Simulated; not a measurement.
## Notes on Sb5W2

```
CELL_PARAMETERS angstrom
4.03090 -0.01217 0.02176
2.07632 -20.21528 0.19624
-0.02176 0.03706 -4.06519
ATOMIC_POSITIONS crystal
W 0.12853 0.79953 0.77786
W 0.90680 0.19621 0.23216
Sb 0.73033 0.49520 0.69820
Sb 0.29225 0.50260 0.22311
W 0.23182 0.37974 0.78984
Sb 0.66605 0.60751 0.24486
Sb 0.38939 0.22961 0.69206
Sb 0.63867 0.75693 0.24222
Sb 0.54440 0.92106 0.74586
Sb 0.45204 0.07776 0.27260
W 0.94303 0.08946 0.74084
Sb 0.97262 0.92398 0.25539
Sb 0.21075 0.65010 0.75228
Sb 0.82830 0.34679 0.27666
```

Single point with r2SCAN, no spin polarisation. Cutoff 500 eV, PAW datasets, 5×1×5 (shifted by 0, 0.5, 0 steps) k mesh, fermi-dirac filling (width 0.1 eV).

Formation energy: 0.99 eV an atom against the elements' usual phases (free molecules for gases, crystals otherwise, with no correction for O₂ or N₂), so at this geometry it isn't bound against them. Relaxing would lower it.
Electronic structure: It is a metal, with about 13 states/eV a cell as the mean within 0.25 eV of the Fermi level, mostly W d (66 %) and Sb p (22 %).
Contacts: Sb–Sb at 2.60 Å: least valence density 0.53 e/Å³ and ELF 0.61 there. W–Sb at 2.71 Å: least valence density 0.47 e/Å³ and ELF 0.58 there. W–W at 2.91 Å: least valence density 0.40 e/Å³ and ELF 0.64 there. These are pseudo-fields; inside the PAW spheres they differ from the all-electron ones.
Forces: The largest is on Sb4: 4.11 eV/Å, components (-2.72, 2.83, 1.21). It makes 128° with the line to a nearest neighbour, Sb3 at 2.60 Å.

Origin: a cell with a point defect, so it need not be a known compound. Caveats: the k mesh is coarse if the cell is a metal; atoms or cell far from equilibrium.

Cost: the run behind this (14 atoms in its input) took 3.5 min of wall time on 2 threads (processor not recorded). The program was a development build.
